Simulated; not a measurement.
## Zn3SnO3: competing structures

The calculation used DFT PBE, scalar-relativistic, plane waves, PAW. All cells share a 420 eV cutoff and Γ-centred k meshes spaced at most about 0.3 Å⁻¹ (about 0.25 or finer for metals, 2π included). No spin polarisation.

The zero of energy is the elements' standard structures at the same level (O₂ as a molecule); no fitted shifts are applied. The references include grey tin.

Temperature and zero-point effects are left out. The comparison covers the computed candidates alone. For metals, differences of a few meV/atom aren't resolved. No dispersion correction is applied, so the spacing and binding between layers, chains or molecules are poorly described (P-6m2, P4/mmm at 14.7 Å³/atom), and this can change margins and order among such cells. Kohn–Sham gaps at this level usually fall short of measured ones.

Invented guesses were relaxed alike, and ends that match in structure were merged. ΔE counts from the first row. Coordination counts O atoms around Sn and Zn (those within 1.25 times the shortest such distance or 1.15 times the sum of covalent radii, 1.27 where that leaves under three; a plus sign parts nearer from farther groups; the shortest distance is added where it exceeds 1.18 times the sum of covalent radii; a slash parts the counts of unlike sites). The ends were matched against large subsets of the Crystallography Open Database and the Materials Project, so a missing match doesn't prove that a structure is unreported.

| # | reached from | type and space group | atoms | Å³/atom | coordination | ΔE (meV/atom) | gap on mesh (eV) | in databases |
| --- | --- | --- | --- | --- | --- | --- | --- | --- |
| 1 | a relaxed cell, shaken at random and relaxed again | R3m (No. 160) | 7 | 14.7 | Zn 3/4, Sn 1 | 0 | 0.00 | no match |
| 2 | a cell proposed by chemical analogy | P-6m2 (No. 187) | 7 | 15.6 | Zn 3+1/3+2, Sn 6 from 3.7 Å | 94 | 0.00 | no match |
| 3 | a cell proposed by chemical analogy | P3m1 (No. 156) | 7 | 14.9 | Zn 1/4, Sn 3 | 95 | 0.00 | no match |
| 4 | a cell proposed by chemical analogy | P3m1 (No. 156) | 7 | 15.0 | Zn 1/4, Sn 3 | 106 | 0.00 | no match |
| 5 | Si3P3Rh type (P1), changed on relaxing | Cm (No. 8) | 7 | 14.2 | Zn 3, Sn 3 | 153 | 0.23 | no match |
| 6 | Ca3BN3 type (P4/mmm) | P4/mmm (No. 123) | 7 | 13.1 | Zn 5/6, Sn 2 from 2.8 Å | 168 | 0.00 | no match |
| 7 | a cell proposed by chemical analogy | P4/mmm (No. 123) | 7 | 14.7 | Zn 5/6, Sn 8 from 4.2 Å | 191 | 0.00 | no match |

The lowest: Space group R3m (No. 160), trigonal, a = 3.276 Å, c = 33.207 Å. Zn on its first site has 4 O at 2.00 Å; Zn on its second site is surrounded by 4 O at 2.00–2.01 Å; Zn on its third site is surrounded by 3 O at 2.00 Å and 1 Sn at 2.83 Å; Sn has 1 O at 2.25 Å and 1 Zn at 2.83 Å; around O on its first site lie 3 Zn at 2.00 Å and 1 Sn at 2.25 Å; 2 more sites not described. Its energy over the elements is −1.13 eV/atom. A negative formation energy is needed for stability but isn't enough: competing phases decide. An observed structure of this formula, if there is one, may be missing.

```
Zn Sn O
1.0
     1.63792    0.94565   11.06895
    -1.63792    0.94565   11.06895
     0.00000   -1.89130   11.06895
Zn Sn O
3 1 3
Direct
  0.66620 0.66620 0.66620
  0.25301 0.25301 0.25301
  0.50569 0.50569 0.50569
  0.42043 0.42043 0.42043
  0.35274 0.35274 0.35274
  0.60603 0.60603 0.60603
  0.19238 0.19238 0.19238
```

The second: Space group P-6m2 (No. 187), hexagonal, a = 3.370 Å, c = 11.072 Å. Zn on a site of symmetry 3m has 3 O at 1.95 Å, 1 O at 2.36 Å, 3 Zn at 3.06 Å, 6 Zn at 3.37 Å and 3 Sn at 3.73 Å; Zn on a site of symmetry -6m2 is surrounded by 3 O at 1.95 Å and 2 O at 2.37 Å; Sn has 6 Sn at 3.37 Å, 6 O at 3.71 Å and 6 Zn at 3.73 Å; around O on a site of symmetry 3m lie 3 Zn at 1.95 Å, 1 Zn at 2.37 Å, 3 O at 3.07 Å, 6 O at 3.37 Å and 3 Sn at 3.71 Å; 1 more site not described. Counting O atoms around Sn and Zn, the first has Zn 3/4, Sn 1 and the second has Zn 3+1/3+2, Sn 6 from 3.7 Å. Cells relaxed within their symmetry can be saddle points. Some structure types and database cells were kept out of the candidates from the start, so a known form may be missing.
